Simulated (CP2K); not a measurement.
The system is AgPd.

```
Ag Pd
1.0
     2.84256    0.00000    0.00000
     0.00000    2.84256    0.00000
     0.00000    0.00000    4.07453
Ag Pd
1 1
Direct
  0.50000 0.50000 0.50000
  0.00000 0.00000 0.00000
```

The cell was built by a generator and needn't be a form met in nature.

Base run:

| Quantity | Value |
| --- | --- |
| Program | CP2K 2026.2 |
| Functional | HLE17 |
| Potentials or basis | POTENTIAL_UZH Ag GTH-PBE-q11, Pd GTH-PBE-q18; TZVP-MOLOPT-PBE-GTH basis |
| Density cutoff | 10204 eV |
| k mesh | 9 × 9 × 7 |
| Occupations | fermi-dirac, width 0.05 eV |
| Spin | no spin polarisation |

Its results: band gap on the k mesh none (metal or under the smearing width); pressure -8.1 GPa.

Q: After a change of settings the same cell gave: band gap on the k mesh none (metal or under the smearing width); pressure 1.1 GPa. Which change was it?
A. functional from HLE17 to PBEsol
B. functional from HLE17 to BEEF-vdW
C. functional from HLE17 to LDA
D. functional from HLE17 to optB88-vdW

A: D.

Caveats: the potentials were made for another functional, which shifts forces and pressure; the basis of atomic orbitals isn't converged, which shifts pressures, moduli and gaps; the potentials were made for a functional far from this one (some runs).

Runs at the PBE level aren't shown here.

Timing: 6 timed runs behind this (inputs of 2 atoms) needed 80 s to 3.3 min of wall time each (median 91 s), on one thread of Arm Neoverse V2. Launch command: `OMP_NUM_THREADS=1 cp2k.psmp -i agpd_charges.inp -o agpd_charges.out`. The hosts were shared, so the times are rough.
